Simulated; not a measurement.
# Structure search for Ag₃SnSe

All numbers below come from DFT PBE, scalar-relativistic, plane waves, PAW. All cells share a 420 eV cutoff and Γ-centred k meshes spaced at most about 0.3 Å⁻¹ (about 0.25 or finer for metals, 2π included). Cells run with spin keep no moment; the others have no spin polarisation.

The zero of energy is the elements' standard structures at the same level; no fitted shifts are applied. The references include grey tin.

These are static total energies at zero pressure. The comparison covers the computed candidates alone. A magnetic state wasn't ruled out in cells without spin, among them P4mm, Pm-3m at 26.2 Å³/atom, P6/mmm. The reference form of Se is held partly by dispersion forces, which this level lacks.

Invented guesses were relaxed alike, and ends that match in structure were merged. ΔE counts from the first row. Coordination counts Ag or Sn atoms around Se (for each partner element, those within 1.25 times its shortest distance or 1.15 times the sum of covalent radii, where it is the nearest in units of that sum or under 1.3; the shortest distance is added where it exceeds 1.18 times the sum of covalent radii). The ends were matched against large subsets of the Crystallography Open Database and the Materials Project, so a missing match doesn't prove that a structure is unreported.

```csv
#,reached from,type and space group,atoms,Å³/atom,coordination,ΔE (meV/atom),gap on mesh (eV),in databases
1,BaTiO3 type (P4mm),P4mm (No. 99),5,23.0,Se 8,0,0.00,no match
2,random cell,"antiperovskite, Pm-3m (No. 221)",5,26.2,Se 6,299,0.00,no match
3,random cell,P6/mmm (No. 191),5,31.4,Se 8,378,0.00,no match
4,random cell,"antiperovskite, Pm-3m (No. 221)",5,28.4,Se 12 from 3.7 Å,636,0.00,no match
```

The lowest: Space group P4mm (No. 99), tetragonal, a = 4.052 Å, c = 6.997 Å. Ag on a site of symmetry 2mm is surrounded by 6 Ag at 2.86–3.00 Å, 2 Sn at 2.87 Å and 2 Se at 2.97 Å; around Ag on a site of symmetry 4mm lie 1 Sn at 2.75 Å, 4 Se at 2.87 Å and 4 Ag at 3.00 Å; Sn has 5 Ag at 2.75–2.87 Å; around Se lie 8 Ag at 2.87–2.97 Å. Its energy over the elements is +0.08 eV/atom. A positive value: parting into the elements would lower its energy. An observed structure of this formula, if there is one, may be missing.

```cif
data_structure
_symmetry_space_group_name_H-M 'P 1'
_symmetry_Int_Tables_number 1
_cell_length_a 4.0516
_cell_length_b 4.0516
_cell_length_c 6.9972
_cell_angle_alpha 90.000
_cell_angle_beta 90.000
_cell_angle_gamma 90.000
_cell_volume 114.86
loop_
_atom_site_label
_atom_site_type_symbol
_atom_site_fract_x
_atom_site_fract_y
_atom_site_fract_z
_atom_site_occupancy
Ag1 Ag 0.00000 0.50000 0.93935 1
Ag2 Ag 0.50000 0.00000 0.93935 1
Ag3 Ag 0.00000 0.00000 0.62249 1
Sn1 Sn 0.00000 0.00000 0.22959 1
Se1 Se 0.50000 0.50000 0.62923 1
```

The second: Space group Pm-3m (No. 221), cubic, a = 5.077 Å. Ag is surrounded by 2 Se at 2.54 Å, 4 Sn at 3.59 Å and 8 Ag at 3.59 Å; around Sn lie 12 Ag at 3.59 Å; Se is surrounded by 6 Ag at 2.54 Å. Counting Ag or Sn atoms around Se, the first has Se 8 and the second has Se 6. Cells relaxed within their symmetry can be saddle points. Some structure types and database cells were kept out of the candidates from the start, so a known form may be missing.
